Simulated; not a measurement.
This script drives the program's Python interface.

`znpt3.py`:
```python
import csv
import warnings

import dft as az
import numpy as np
import spglib


def reo3(A, B, a):
    return (
        az.Lattice.cubic(a)
        .space_group(221)
        .atom(A, (0, 0, 0))
        .atom(B, (0.5, 0, 0))
    )


def cu3au(a_site, b_site, a):
    return (
        az.Lattice.cubic(a)
        .space_group(221)
        .atom(a_site, (0, 0, 0))
        .atom(b_site, (0, 0.5, 0.5))
    )


def fe3al(first, second, a):
    return (
        az.Lattice.fcc(a)
        .space_group(225)
        .atom(first, (0, 0, 0))
        .atom(second, (0.5, 0.5, 0.5))
        .atom(second, (0.25, 0.25, 0.25))
        .primitive()
    )


def solve(name, crystal):
    calc = (
        crystal.calculation()
        .functional("r2SCAN", dispersion="d4")
        .scf(tolerance=1e-06)
        .basis(620)
        .kpoints(spacing=0.3)
        .occupations("fermi_dirac", width=0.1)
        .stress()
        .band_table()
    )
    calc = calc.relax(force_tolerance=0.01, cell=True)
    return calc.run(threads=1, pin="off")

def relaxed_twice(name, crystal):
    # the second pass draws mesh and plane waves anew for the relaxed cell
    first = solve(name, crystal)
    again = az.Crystal(lattice=az.Lattice.of(first.lattice.cell_ang))
    for site in first.report["lattice"]["sites"]:
        again = again.atom(site["symbol"], site["position_frac"])
    return solve(name, again)


def space_group(outcome):
    sites = outcome.report["lattice"]["sites"]
    kinds = sorted({site["symbol"] for site in sites})
    cell = (outcome.lattice.cell_ang, [site["position_frac"] for site in sites], [kinds.index(site["symbol"]) for site in sites])
    return spglib.get_spacegroup(cell, symprec=0.01)


def volume_per_atom(outcome):
    return abs(np.linalg.det(outcome.lattice.cell_ang)) / len(outcome.lattice.sites)


def main() -> None:
    warnings.simplefilter("ignore", az.DeckWarning)

    phases = {}
    phases["ReO3"] = reo3("Zn", "Pt", 4.25)
    phases["Cu3Au"] = cu3au("Zn", "Pt", 3.89)
    phases["Fe3Al"] = fe3al("Zn", "Pt", 6.18)

    done = {}
    for name, crystal in phases.items():
        try:
            done[name] = relaxed_twice(name, crystal)
        except az.NonConvergedError as error:
            print(name, "did not converge:", str(error)[:120])

    energy = {name: o.report["energy_sigma0_ev"] / len(o.lattice.sites) for name, o in done.items()}
    lowest = min(energy.values())
    rows = [(name, len(o.lattice.sites), 1000 * (energy[name] - lowest), space_group(o), volume_per_atom(o)) for name, o in done.items()]
    rows.sort(key=lambda row: row[2])
    with open("prototypes.csv", "w", newline="") as handle:
        writer = csv.writer(handle)
        writer.writerow(["phase", "atoms", "dE (meV/atom)", "space group", "V (A^3/atom)"])
        writer.writerows([round(v, 4) if isinstance(v, float) else v for v in row] for row in rows)
    print(open("prototypes.csv").read())
    print("lowest in energy:", rows[0][0])


if __name__ == "__main__":
    main()
```

It is started by `python znpt3.py`. Estimate its wall time and peak memory on 1 thread of Arm Neoverse N1, on a shared host.

It took about 4.8 min, with a peak of 0.77 GiB, for 6 runs of the engine.

```console
$ python znpt3.py
phase,atoms,dE (meV/atom),space group,V (A^3/atom)
Cu3Au,4,0.0,Pm-3m (221),14.6534
Fe3Al,4,162.656,Fm-3m (225),14.8906
ReO3,4,1829.2909,Pm-3m (221),24.2447

lowest in energy: Cu3Au
```

Caveats:
- These settings explore the input space; cutoff and mesh may be short of convergence.
- Dispersion corrections can be off by several per cent in the lattices of metals, and by several GPa in the pressure at a fixed cell.
- For the metals among these phases the mesh is modest: differences between phases can be off by up to 40 meV an atom.
- The program warned that this SCF threshold is loose for forces or stresses.
- Spin-orbit coupling, which matters for elements this heavy, is left out.
- The cells are built on prototypes, so most aren't the phase found in nature. Rows bear the name of their start, and a relaxation keeps or raises the symmetry. Differences under about 40 meV an atom lie within the error of mesh and functional.
- The script silences the warnings on its input, which a real study should read.

(Lines on the test bed's own set-up are left out of the output.)
